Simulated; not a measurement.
Method: DFT PBE, scalar-relativistic, plane waves, PAW. Cutoff 420 eV, Γ-centred meshes of about 0.25 Å⁻¹ or finer for metals and 0.3 Å⁻¹ for insulators (2π included), Gaussian smearing. No spin polarisation.

Temperature and zero-point effects are left out.

Two forms of SiB₅ were relaxed alike.

1.

Space group P-6m2 (No. 187). a = 2.831 Å, b = 2.831 Å, c = 7.363 Å, α = 90.00°, β = 90.00°, γ = 120.00°
| atom | site | symmetry | x | y | z |
| --- | --- | --- | --- | --- | --- |
| Si | 1f | -6m2 | 0.6667 | 0.3333 | 0.5000 |
| B | 2h | 3m. | 0.3333 | 0.6667 | 0.1240 |
| B | 2i | 3m. | 0.6667 | 0.3333 | 0.7768 |
| B | 1e | -6m2 | 0.6667 | 0.3333 | 0.0000 |

2.

Space group C2/m (No. 12). a = 10.099 Å, b = 4.848 Å, c = 5.602 Å, α = 90.00°, β = 122.43°, γ = 90.00°
| atom | site | symmetry | x | y | z |
| --- | --- | --- | --- | --- | --- |
| Si | 4i | m | 0.5013 | 0.5000 | 0.2967 |
| B | 8j | 1 | 0.7009 | 0.3237 | 0.0667 |
| B | 4i | m | 0.7666 | 0.0000 | 0.6384 |
| B | 8j | 1 | 0.6506 | 0.1813 | 0.3050 |

Problem. Which form is favoured at zero pressure, and by what margin per atom?

Solution. Cell 1 is lower, by 58 meV/atom. Cell 1 has space group P-6m2 (No. 187), 8.5 Å³/atom and no gap on its mesh; cell 2 has space group C2/m (No. 12), 9.6 Å³/atom and no gap. Counting B atoms around Si (those within 1.25 times the shortest such distance or 1.15 times the sum of covalent radii, 1.27 where that leaves under three), cell 1 has Si 2 and cell 2 has Si 5. Cell 1 holds B–B nets (shortest 1.64 Å); cell 2 holds Si–Si pairs (shortest 2.29 Å) and B–B nets (shortest 1.69 Å). The denser one is the lower, and pressure would at first widen the difference. Even the lower one lies +0.27 eV/atom against the reference forms of the elements (uncorrected), so neither is stable at this level. Both come from trial cells of a structure search, whose lowest cell (C2/m, 9.0 Å³/atom) lies 154 meV/atom below the lower of the two.

Cells relaxed within their symmetry can be saddle points. Some candidate types were left out of the draw beforehand, so a known form may be missing.

Run times: 3 of the runs behind this (PBE cell relaxation; inputs of 6 to 12 atoms) took 36 s to 4.5 min of wall time each, on one thread of AMD EPYC 7R43 (Zen 3). Launch command: `dft run input.yaml --threads 1 --pin off --max-ram 2560MiB --backend cpu --events-out ev --progress --plain --runs-dir out`. The hosts were shared with other jobs. The program was a development build.
